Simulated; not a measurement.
**Gd2SeO2 (Ce2O2S type): which electronic and magnetic state is lowest**

Aim: start Gd2SeO2 (Ce2O2S type) from several magnetic orders or shell fillings at one geometry and see which ends lowest.

Program: an electronic-structure code. Level of theory: DFT r²SCAN, scalar-relativistic, plane waves, PAW. These are calculated values, not measurements.

1 further run of the same task is left out (set aside as unsound or not needed).

### 1 The structure to begin with

It takes space group P-3m1 (No. 164, trigonal). Conventional cell: a = 3.892 Å, b = 3.892 Å, c = 6.877 Å, α = 90.00°, β = 90.00°, γ = 120.00°. Around Gd (site symmetry 3m) lie 4 O at 2.30 to 2.32 Å and 3 Se at 3.00 Å. O (site symmetry 3m) is surrounded by 4 Gd at 2.30 to 2.32 Å. Se (site symmetry -3m) is surrounded by 6 Gd at 3.00 Å.

Coordinates:

```
CELL_PARAMETERS angstrom
3.89151 0.00000 0.00000
-1.94576 3.37015 0.00000
0.00000 0.00000 6.87710
ATOMIC_POSITIONS crystal
Gd 0.33333 0.66667 0.28985
Gd 0.66667 0.33333 0.71015
O 0.33333 0.66667 0.62498
O 0.66667 0.33333 0.37502
Se 0.00000 0.00000 0.00000
```

This cell comes from an earlier session at r²SCAN: 18.039 Å³/atom at -0.01 GPa, on a 8×8×4 mesh, gap on the mesh 2.22 eV, moments in the atoms' spheres Gd 6.86 μB.

### 2 No spin polarisation

input.yaml

```yaml
crystal:
  lattice:
    - [3.8915141348, 0.0, 0.0]
    - [-1.9457570674, 3.3701501, 0.0]
    - [0.0, 0.0, 6.8771001136]
  atoms:
    - { symbol: Gd, position: [0.3333333333, 0.6666666667, 0.2898504774] }
    - { symbol: Gd, position: [0.6666666667, 0.3333333333, 0.7101495226] }
    - { symbol: O, position: [0.3333333333, 0.6666666667, 0.6249837525] }
    - { symbol: O, position: [0.6666666667, 0.3333333333, 0.3750162475] }
    - { symbol: Se, position: [0.0, 0.0, 0.0] }
basis:
  ecutwfc: 500
  ecutrho_ratio: 4
kpoints:
  mp_grid: { grid: [8, 8, 4] }
hamiltonian:
  xc: r2scan
scf:
  occupations: { method: gaussian, width: 0.05 }
output:
  forces: true
  stress: true
  eigenvalues: true
```

Run with:

```console
$ dft run input.yaml --threads 4 --pin off --max-ram 8192MiB --backend cpu --events-out ev --progress --plain --runs-dir out
```

Log, shortened:

```text
Warning: RAYON_NUM_THREADS=4 ignored (pool sized by the plan → 4); use --threads N
band count auto-derived: 44 (N_el = 64.0; filled up to band 32; 39 by the electrons, moments and atoms)
[...]
Pseudopotentials: kind: paw
Pseudopotential: Gd, paw, valence charge 18, recommended cutoff 500 eV (meta_gga), Gd.paw
Pseudopotential: O, paw, valence charge 6, recommended cutoff 500 eV (meta_gga), O.paw
Pseudopotential: Se, paw, valence charge 16, recommended cutoff 500 eV (meta_gga), Se.paw
Functional definition: r2SCAN
[...]
Crystal: 5 atoms, lattice volume = 90.193 Å³
Basis set: ecut = 500 eV, 2287 PW (Γ), exchange–correlation on 120×120×216 points (64 copies of the dense FFT grid, shifted against one another)
Bands: 44, of which v1, the nominal top of the filled ones, is band 32 counted from 1 (31 counted from 0)
Symmetry: 12 space group operations
Space group: P-3m1 (ITA 164), of the structure as read, at distance tolerance 4.5e-5 Å
k-points: 35 of 256
[...]
SCF iter   1: F=—  HF=-25304.969270 eV  |F-HF|=—  |Δ(HF+E_count)|=         —  Δρ=8.10e-2  dr2=6.96e0  dr2_τ=2.62e-1  ethr=3.10e-3  ⟨swp⟩=5.0  Hψ=5070  notcnv=0  defer=4
[...]
iteration 8: the lowest order of the open f orbitals that was found in this iteration's bands is taken; the next order that was found lies 3 meV over it there
[...]
SCF iter  29: F=-25301.661284 eV  HF=-25301.661284 eV  |F-HF|=4.29e-9  |Δ(HF+E_count)|=   1.86e-7  Δρ=4.82e-6  dr2=2.54e-8  dr2_τ=2.65e-9  ethr=1.56e-10  ⟨swp⟩=11.9  Hψ=17392  notcnv=0
[...]
SCF converged after 29 iterations
Free energy (F): -25301.661284 eV
[...]
E sigma→0 (E₀):  -25301.653978 eV
Entropy (-TS):   -0.014612 eV (-2.922 meV/atom)
Fermi energy:    11.314640 eV
[...]
--- Forces (eV/Å), atoms counted from 1 ---
  atom   1  Gd    -0.07174853    -0.01185445     0.30191474
  atom   2  Gd     0.04614052     0.05620882    -0.30191474
  atom   3  O     -0.07010477    -0.02431704     0.15123803
  atom   4  O      0.05611156     0.04855399    -0.15123803
  atom   5  Se     0.03962132    -0.06862613     0.00000000
[...]
--- Stress (GPa, compression-positive) ---
       -2.103114       0.045152       0.383726
        0.045152      -2.155251       0.221544
        0.385564       0.222606      -0.282988
  P = ⅓ Tr σ = -1.5138 GPa (-15.138 kbar)
--- Band table (eV; the first three rows and the last of 78) ---
[...]
```

It took 1.9 min on 4 threads of Arm Neoverse V1, shared host; peak memory 0.78 GiB.

This gives: volume 18.039 Å³/atom, pressure -1.51 GPa, metallic.

### 3 Antiferromagnetic in the cell, signs +-

input.yaml, as its differences from that of step 2:

```diff
@@ -6,4 +6,4 @@
   atoms:
-    - { symbol: Gd, position: [0.3333333333, 0.6666666667, 0.2898504774] }
-    - { symbol: Gd, position: [0.6666666667, 0.3333333333, 0.7101495226] }
+    - { symbol: Gd, position: [0.3333333333, 0.6666666667, 0.2898504774], spin: 7.0 }
+    - { symbol: Gd, position: [0.6666666667, 0.3333333333, 0.7101495226], spin: -7.0 }
     - { symbol: O, position: [0.3333333333, 0.6666666667, 0.6249837525] }
@@ -24 +24,8 @@
   eigenvalues: true
+  populations: true
+  write_density: true
+  write_potential: true
+  elf: true
+  volumetric_format: npy
+magnetization:
+  spin_polarized: true
```

Run with:

```console
$ dft run input.yaml --threads 4 --pin off --max-ram 8192MiB --backend cpu --events-out ev --progress --plain --runs-dir out
```

Log:

```text
Warning: RAYON_NUM_THREADS=4 ignored (pool sized by the plan → 4); use --threads N
Gd: projections on atomic orbitals take those of the free atom [Kr 4d10] 4f7 5s2 5p6 5d1 6s2, of charge +0.00 (hamiltonian.pseudopotentials.projection_atoms); the dataset's partial waves leave at most 2.5e-4 of an orbital's norm unspanned inside its sphere
Engine: dft, aarch64-unknown-linux-gnu
Pseudopotentials: kind: paw
Pseudopotential: Gd, paw, valence charge 18, recommended cutoff 500 eV (meta_gga), Gd.paw
Pseudopotential: O, paw, valence charge 6, recommended cutoff 500 eV (meta_gga), O.paw
Pseudopotential: Se, paw, valence charge 16, recommended cutoff 500 eV (meta_gga), Se.paw
Functional definition: r2SCAN
  parameter k0 = 0.174
  parameter k1 = 0.065
  parameter a1 = 4.9479
  exchange = r2scan_x(k0 = k0, k1 = k1, a1 = a1)
  correlation = r2scan_c
Crystal: 5 atoms, lattice volume = 90.193 Å³
Basis set: ecut = 500 eV, 2287 PW (Γ), exchange–correlation on 120×120×216 points (64 copies of the dense FFT grid, shifted against one another)
Bands: 47, of which v1, the nominal top of the filled ones, is band 32 counted from 1 (31 counted from 0)
Symmetry: 6 space group operations
Space group: P3m1 (ITA 156), of the structure as read, at distance tolerance 4.5e-5 Å
Magnetic group: BNS 164.87 (UNI 1317), of the structure as read, at distance tolerance 4.5e-5 Å
k-points: 35 of 256 (time reversal used)
Non-local potential: Gd, projectors of the file, l = 0: 3, l = 1: 2, l = 2: 2, l = 3: 3
Non-local potential: O, projectors of the file, l = 0: 2, l = 1: 2, l = 2: 1
Non-local potential: Se, projectors of the file, l = 0: 2, l = 1: 2, l = 2: 3, l = 3: 1
PAW form: soft (Blöchl's): semilocal exchange-correlation on the pseudo side does not see the compensation charge
PAW frozen core: Gd, regenerated for the run's functional (the file was generated under x = pbe(κ = 0.804, μ = 0.2195149727645171), c = pbe(β = 0.06672455060314922))
PAW frozen core: O, regenerated for the run's functional (the file was generated under x = pbe(κ = 0.804, μ = 0.2195149727645171), c = pbe(β = 0.06672455060314922))
PAW frozen core: Se, regenerated for the run's functional (the file was generated under x = pbe(κ = 0.804, μ = 0.2195149727645171), c = pbe(β = 0.06672455060314922))
PAW one-centre angular grid: Gd, 2702 points (default); XC on 224 Gauss nodes
PAW one-centre angular grid: O, 302 points (default); XC on 160 Gauss nodes
PAW one-centre angular grid: Se, 590 points (default); XC on 160 Gauss nodes
Initial density: superposition of atomic densities (chi_scale 0.1, normalization cell, long waves kept (reshape's long-wave potential 0.20 eV rms))
Starting moments: Σ|m| = 14 μB on 2 of 5 sites
Starting magnetic order: antiferromagnet; an inversion exchanges its spin sublattices: spin-degenerate at every k-point
Initial wavefunctions: pseudopotential atomic-orbital guess
Functional: x = r2scan, c = r2scan; τ floored in thin density (d = 2e-4 eV/Å³)
SCF iter   1: F=—  HF=-25318.886759 eV  |F-HF|=—  |Δ(HF+E_count)|=         —  Δρ=4.39e-2 (↑4.39e-2 ↓4.39e-2)  dr2=3.88e0  dr2_τ=6.68e-2  dr2_m=6.38e-1  M=0.000 μB ∫|m|=13.929 μB  β_m=0.30  ethr=3.10e-3  ⟨swp⟩=5.4  Hψ=11555  notcnv=0  defer=5
Mixer restart at iter 1: flushing history
preconditioner: auto → Resta (q_TF=auto, 2.577 Å⁻¹)  ε∞=5.5  [insulator: Δε(μ)=1.299 eV  Ē_g=13.006 eV  σ=0.050 eV  W_gap=1.00  n_scr=22 (ndim 8)  ℏωp=27.6 eV  f_vac=0.000  D(μ)=0.00/eV (n_scr^D=0)  ε∞_Penn≈5.5]
spin=Collinear: Resta preconditioning applied to the charge; magnetization (m = ρ↑ − ρ↓) channel mixes plain (no charge-response kernel on spin).
SCF iter   2: F=—  HF=-25318.404427 eV  |F-HF|=—  |Δ(HF+E_count)|=   4.82e-1  Δρ=2.91e-2 (↑2.90e-2 ↓2.91e-2)  dr2=1.11e0  dr2_τ=2.25e-2  dr2_m=4.02e-1  M=0.000 μB ∫|m|=14.017 μB  β_m=0.30  ethr=3.10e-3  ⟨swp⟩=2.5  Hψ=5426  notcnv=0  defer=528  κ⁻¹=1.0e0(r=1)
SCF iter   3: F=—  HF=-25318.677106 eV  |F-HF|=—  |Δ(HF+E_count)|=   2.73e-1  Δρ=1.99e-2 (↑1.99e-2 ↓1.99e-2)  dr2=5.26e-1  dr2_τ=7.24e-3  dr2_m=1.91e-1  M=0.000 μB ∫|m|=14.069 μB  β_m=0.30  ethr=1.73e-3  ⟨swp⟩=2.2  Hψ=4396  notcnv=0  defer=516  κ⁻¹=5.5e-2(r=2)
SCF iter   4: F=—  HF=-25319.177656 eV  |F-HF|=—  |Δ(HF+E_count)|=   5.01e-1  Δρ=5.95e-3 (↑5.95e-3 ↓5.95e-3)  dr2=1.06e-1  dr2_τ=6.01e-4  dr2_m=1.03e-2  M=0.000 μB ∫|m|=14.135 μB  β_m=0.30  ethr=8.21e-4  ⟨swp⟩=2.2  Hψ=5663  notcnv=0  defer=516  κ⁻¹=1.3e-2(r=3)
SCF iter   5: F=—  HF=-25319.247980 eV  |F-HF|=—  |Δ(HF+E_count)|=   7.03e-2  Δρ=2.86e-3 (↑2.86e-3 ↓2.86e-3)  dr2=3.68e-2  dr2_τ=1.85e-4  dr2_m=3.60e-4  M=0.000 μB ∫|m|=14.156 μB  β_m=0.30  ethr=1.65e-4  ⟨swp⟩=2.4  Hψ=5250  notcnv=0  defer=516  κ⁻¹=1.7e-3(r=4)
SCF iter   6: F=—  HF=-25319.244750 eV  |F-HF|=—  |Δ(HF+E_count)|=   3.23e-3  Δρ=8.49e-4 (↑8.48e-4 ↓8.49e-4)  dr2=3.05e-3  dr2_τ=3.84e-5  dr2_m=9.20e-5  M=0.000 μB ∫|m|=14.179 μB  β_m=0.30  ethr=5.75e-5  ⟨swp⟩=2.5  Hψ=6100  notcnv=0  defer=506  κ⁻¹=9.9e-5(r=5)
SCF iter   7: F=—  HF=-25319.244052 eV  |F-HF|=—  |Δ(HF+E_count)|=   6.97e-4  Δρ=7.64e-4 (↑7.64e-4 ↓7.64e-4)  dr2=1.40e-3  dr2_τ=1.89e-5  dr2_m=1.01e-4  M=0.000 μB ∫|m|=14.181 μB  β_m=0.30  ethr=4.76e-6  ⟨swp⟩=2.5  Hψ=5253  notcnv=0  defer=500  κ⁻¹=8.0e-5(r=6)
SCF iter   8: F=—  HF=-25319.246097 eV  |F-HF|=—  |Δ(HF+E_count)|=   2.04e-3  Δρ=4.44e-4 (↑4.44e-4 ↓4.44e-4)  dr2=4.57e-4  dr2_τ=4.17e-6  dr2_m=3.29e-5  M=0.000 μB ∫|m|=14.178 μB  β_m=0.30  ethr=2.18e-6  ⟨swp⟩=2.0  Hψ=5180  notcnv=0  defer=500  κ⁻¹=2.0e-5(r=7)
SCF iter   9: F=—  HF=-25319.246541 eV  |F-HF|=—  |Δ(HF+E_count)|=   4.45e-4  Δρ=1.23e-4 (↑1.23e-4 ↓1.23e-4)  dr2=6.70e-5  dr2_τ=9.32e-7  dr2_m=1.10e-6  M=0.000 μB ∫|m|=14.178 μB  β_m=0.30  ethr=7.15e-7  ⟨swp⟩=2.0  Hψ=5726  notcnv=0  defer=500  κ⁻¹=4.3e-6(r=8)
SCF iter  10: F=—  HF=-25319.246494 eV  |F-HF|=—  |Δ(HF+E_count)|=   4.74e-5  Δρ=7.96e-5 (↑7.96e-5 ↓7.96e-5)  dr2=1.85e-5  dr2_τ=2.44e-7  dr2_m=7.07e-7  M=0.000 μB ∫|m|=14.178 μB  β_m=0.30  ethr=1.05e-7  ⟨swp⟩=2.0  Hψ=4848  notcnv=0  defer=500  κ⁻¹=2.9e-6(r=8)
SCF iter  11: F=—  HF=-25319.246475 eV  |F-HF|=—  |Δ(HF+E_count)|=   1.87e-5  Δρ=3.18e-5 (↑3.18e-5 ↓3.17e-5)  dr2=1.62e-6  dr2_τ=5.14e-8  dr2_m=1.28e-7  M=0.000 μB ∫|m|=14.177 μB  β_m=0.30  ethr=2.89e-8  ⟨swp⟩=2.0  Hψ=5180  notcnv=0  defer=500  κ⁻¹=1.1e-6(r=8)
SCF iter  12: F=—  HF=-25319.246479 eV  |F-HF|=—  |Δ(HF+E_count)|=   3.88e-6  Δρ=2.68e-5 (↑2.68e-5 ↓2.68e-5)  dr2=1.91e-6  dr2_τ=2.73e-8  dr2_m=1.40e-8  M=0.000 μB ∫|m|=14.177 μB  β_m=0.30  ethr=2.54e-9  ⟨swp⟩=2.0  Hψ=4956  notcnv=0  defer=500  κ⁻¹=2.2e-6(r=8)
SCF iter  13: F=—  HF=-25319.246479 eV  |F-HF|=—  |Δ(HF+E_count)|=   1.89e-9  Δρ=5.50e-6 (↑5.50e-6 ↓5.50e-6)  dr2=5.12e-8  dr2_τ=1.13e-9  dr2_m=5.57e-9  M=0.000 μB ∫|m|=14.177 μB  β_m=0.30  ethr=2.54e-9  ⟨swp⟩=2.0  Hψ=5180  notcnv=0  defer=500  κ⁻¹=1.3e-7(r=8)
SCF iter  14: F=-25319.246479 eV  HF=-25319.246479 eV  |F-HF|=1.31e-9  |Δ(HF+E_count)|=   2.31e-8  Δρ=3.21e-6 (↑3.21e-6 ↓3.21e-6)  dr2=1.91e-8  dr2_τ=3.21e-10  dr2_m=1.75e-9  M=0.000 μB ∫|m|=14.177 μB  ethr=7.99e-11  ⟨swp⟩=14.3  Hψ=23902  notcnv=0
SCF 1 converged in 14 iterations: F = -25319.246479 eV  dr2 = 1.91e-8
this state was not tested for a lower state beside it, because the mixer in use, unlike msr1, does not test its closes by its own steps (another_mixer; see scf.mixing.algorithm and scf.lower_state_search)
SCF converged after 14 iterations
Magnetization: 0.0000 μB (32.0000 up, 32.0000 down)
Absolute magnetization: 14.1792 μB (∫|ρ↑−ρ↓|, with the PAW one-centre terms)
Spin contamination: 7.0237 ħ² per cell (⟨S²⟩ above its minimum at these occupations)
Per-site moments (μB) at R_I (Å): [(6.863128076863617, 0.950707347257807), (-6.863128078618215, 0.9507073472578067), (0.015673057942695075, 0.950707347257807), (-0.015673059666283778, 0.9507073472578067), (-6.563522464747046e-10, 1.2389654486008268)]
Free energy (F): -25319.246479 eV
Harris-Foulkes:  -25319.246479 eV  (|F-HF|=1.31e-9)
Internal energy: -25319.246479 eV  (E = F + TS)
E sigma→0 (E₀):  -25319.246479 eV
Fermi energy:    12.805245 eV
--- Per-component energies (eV) ---
  E_band       = -352.126303
  E_kinetic    = 1281.598112
  E_local      = -6741.217666  (includes V_loc(G=0)·N_el)
  E_nonlocal   = 69.008323
  E_hartree    = 2967.760221
  E_xc         = -701.967983
  E_vxc        = -890.002594  (∫ρ·V_xc dr)
  E_paw        = -15180.672659  (= ΣΔE_a)
  E_vpaw       = -56.049825  (= ΣTr[D̂ρ^β])
  E_aug_tail   = 0.001817  (compensation charges beyond the density's cutoff)
  E_vtau       = 49.009824  (kinetic-family band-sum trace: ∫τ·v_τ [+ j·A + Jᵃ·Aᵃ] dr)
  E_ewald      = -7012.606644
  E_core_change = -1.150002  (= ΣΔE_core)
  E_smearing   = -0.000000  (= −TS)
  E_closure    = 0.000000  (closes the sum)
  Σ components = -25319.246479   (vs F -25319.246479, Δ=0.00e0)
--- Forces (eV/Å), atoms counted from 1 ---
  atom   1  Gd     0.00000000    -0.00000000     0.00919227
  atom   2  Gd     0.00000000     0.00000000    -0.00919232
  atom   3  O      0.00000000    -0.00000000     0.00399972
  atom   4  O      0.00000000     0.00000000    -0.00399971
  atom   5  Se    -0.00000000     0.00000000    -0.00000007
  max |Σ_I F_I| component: 1.10e-7 eV/Å
--- Stress (GPa, compression-positive) ---
       -0.054019       0.000000       0.000000
        0.000000      -0.054019       0.000000
        0.000000       0.000000      -0.093710
  P = ⅓ Tr σ = -0.0672 GPa (-0.672 kbar)
--- Band table (eV; the first three rows and the last of 70) ---
  k-point 0 ↑: bands = ["-35.1383", "-35.1356", "-35.1356", "-35.1085", "-35.1085", "-33.8648", "-30.2387", "-11.0041", "-10.5326", "-10.5326", "-8.6684", "-7.9839", "-7.9839", "-6.7106", "-6.1225", "-0.5347", "7.3265", "7.3265", "7.3811", "7.5346", "7.5861", "7.5861", "7.8250", "7.9076", "7.9494", "7.9494", "8.2510", "8.2510", "8.4043", "10.6961", "11.4396", "11.4396", "14.0724", "14.9180", "14.9180", "14.9459", "14.9600", "14.9600", "14.9969", "15.4617", "15.8567", "15.8567", "16.6380", "17.6632", "17.6632", "17.6657", "18.6720"]
  k-point 1 ↑: bands = ["-35.1383", "-35.1356", "-35.1356", "-35.1085", "-35.1085", "-33.8647", "-30.2387", "-10.9964", "-10.5326", "-10.5326", "-8.7000", "-7.9839", "-7.9839", "-6.7100", "-6.0776", "-0.5864", "7.3112", "7.3112", "7.4168", "7.5676", "7.5949", "7.5949", "7.8250", "7.8297", "7.9031", "7.9031", "8.2959", "8.2959", "8.7076", "10.2838", "11.4874", "11.4874", "14.2908", "14.8927", "14.8927", "14.8944", "14.9710", "14.9710", "14.9969", "15.5502", "16.0088", "16.0088", "16.6846", "17.3641", "17.3641", "17.7996", "18.5684"]
  k-point 2 ↑: bands = ["-35.1383", "-35.1356", "-35.1356", "-35.1085", "-35.1085", "-33.8647", "-30.2388", "-10.9885", "-10.5325", "-10.5325", "-8.7310", "-7.9839", "-7.9839", "-6.7093", "-6.0330", "-0.6379", "7.2961", "7.2961", "7.4277", "7.6039", "7.6039", "7.6505", "7.7412", "7.8250", "7.8663", "7.8663", "8.3307", "8.3307", "9.3543", "9.5337", "11.5374", "11.5374", "14.5761", "14.7722", "14.8844", "14.8844", "14.9645", "14.9645", "14.9969", "15.7000", "16.2017", "16.2017", "16.4744", "17.0691", "17.0691", "18.3146", "18.4440"]
  k-point 34 ↓: bands = ["-35.1380", "-35.1361", "-35.1358", "-35.1084", "-35.1081", "-33.8411", "-30.2028", "-11.2930", "-10.8861", "-10.7463", "-9.2279", "-8.3838", "-8.2915", "-5.6600", "-5.2122", "-0.1524", "7.0171", "7.3356", "7.5528", "7.6562", "7.7196", "7.7760", "7.7829", "7.8317", "7.9421", "8.0341", "8.5153", "8.9530", "9.4546", "9.5843", "9.9577", "10.2150", "14.4903", "14.7736", "14.8368", "14.8972", "14.9335", "15.0509", "15.1247", "15.2673", "15.9262", "16.7055", "17.2051", "18.0585", "18.1677", "18.7700", "19.1878"]
--- Löwdin populations: 5 sites ---
  site symbol       q [e]    m [muB]
     0     Gd     17.0596     7.0253
     1     Gd     17.0596    -7.0253
     2      O      6.6542     0.0113
     3      O      6.6542    -0.0113
     4     Se     16.4636    -0.0000
  spilling = 0.001700 (of n_electrons = 64.000000)
```

It took 34 s on 4 threads of Arm Neoverse V1, shared host; peak memory 0.83 GiB.

Read off: volume 18.039 Å³/atom, pressure -0.07 GPa, mesh gap 2.53 eV, moments in the atoms' spheres Gd 6.86, -6.86 μB.

Spin moments on the atoms, as numbers (put along z; the direction is arbitrary without spin–orbit coupling):

```tsv
atom	x (μB)	y (μB)	z (μB)
Gd1	0.00	0.00	6.86
Gd2	0.00	0.00	-6.86
```

Density in a lattice plane of the grid's cell (edges 3.89 and 6.88 Å, at 0.333 of the third edge), which holds Gd and O.

Ten even steps from '0' (0.04 e/Å³) to '9' (12.51 e/Å³):
```
00000000000000
00000000000000
00000000000000
00000000233100
00000002587410
00000002799520
00000001466310
00000000111000
00000000000000
00000000000000
00000000121100
00000001354200
00000001354200
00000000121100
00000000000000
00000000000000
00000000000000
00000000000000
00000000000000
00000000000000
```
Columns run along the first of these edges and rows up along the second, over one cell in 14 and 20 even steps from the bottom left corner. Atoms in the plane (fractional): Gd at (0.67, 0.71), O at (0.67, 0.38).

ELF in the same plane.

Values, 12 rows by 6 columns:
```
0.60 0.73 0.60 0.07 0.05 0.09
0.11 0.29 0.10 0.43 0.75 0.42
0.07 0.10 0.09 0.82 0.55 0.81
0.08 0.44 0.11 0.82 0.61 0.81
0.09 0.52 0.13 0.31 0.60 0.31
0.06 0.15 0.07 0.36 0.55 0.36
0.09 0.05 0.13 0.80 0.62 0.79
0.08 0.31 0.11 0.80 0.62 0.79
0.07 0.30 0.09 0.44 0.73 0.43
0.11 0.16 0.10 0.05 0.09 0.05
0.60 0.71 0.60 0.14 0.03 0.16
0.72 0.79 0.72 0.22 0.04 0.25
```
Columns run along the first of these edges and rows up along the second, over one cell in 6 and 12 even steps from the bottom left corner. Atoms in the plane (fractional): Gd at (0.67, 0.71), O at (0.67, 0.38).

Both are smooth fields of the valence electrons: close to the nuclei they are not physical.

Spin density (up less down) in a lattice plane of the grid's cell (edges 3.89 and 6.88 Å, at 0.333 of the third edge), which holds Gd and O.

Ten even steps from ' ' (-13.14 e/Å³) to '@' (0.04 e/Å³):
```
@@@@@@@@@@@@@@@@@@@@@@@@@@@@
@@@@@@@@@@@@@@@@@@@@@@@@@@@@
@@@@@@@@@@@@@@@@@@@@@@@@@@@@
@@@@@@@@@@@@@@@@@@%%%%@@@@@@
@@@@@@@@@@@@@@@@**::--##@@@@
@@@@@@@@@@@@@@%%==  ..**@@@@
@@@@@@@@@@@@@@@@##++**%%@@@@
@@@@@@@@@@@@@@@@@@@@@@@@@@@@
@@@@@@@@@@@@@@@@@@@@@@@@@@@@
@@@@@@@@@@@@@@@@@@@@@@@@@@@@
@@@@@@@@@@@@@@@@@@@@@@@@@@@@
@@@@@@@@@@@@@@@@@@@@@@@@@@@@
@@@@@@@@@@@@@@@@@@@@@@@@@@@@
@@@@@@@@@@@@@@@@@@@@@@@@@@@@
@@@@@@@@@@@@@@@@@@@@@@@@@@@@
@@@@@@@@@@@@@@@@@@@@@@@@@@@@
@@@@@@@@@@@@@@@@@@@@@@@@@@@@
@@@@@@@@@@@@@@@@@@@@@@@@@@@@
@@@@@@@@@@@@@@@@@@@@@@@@@@@@
@@@@@@@@@@@@@@@@@@@@@@@@@@@@
```
Columns run along the first of these edges and rows up along the second, over one cell in 14 and 20 even steps from the bottom left corner. Atoms in the plane (fractional): Gd at (0.67, 0.71), O at (0.67, 0.38).

Outside the cores ELF peaks at 0.83 in the shell around O, 0.6 Å from O; 0.81 in the shell around Se, 0.9 Å from Se.

[end of part 1 of 2]
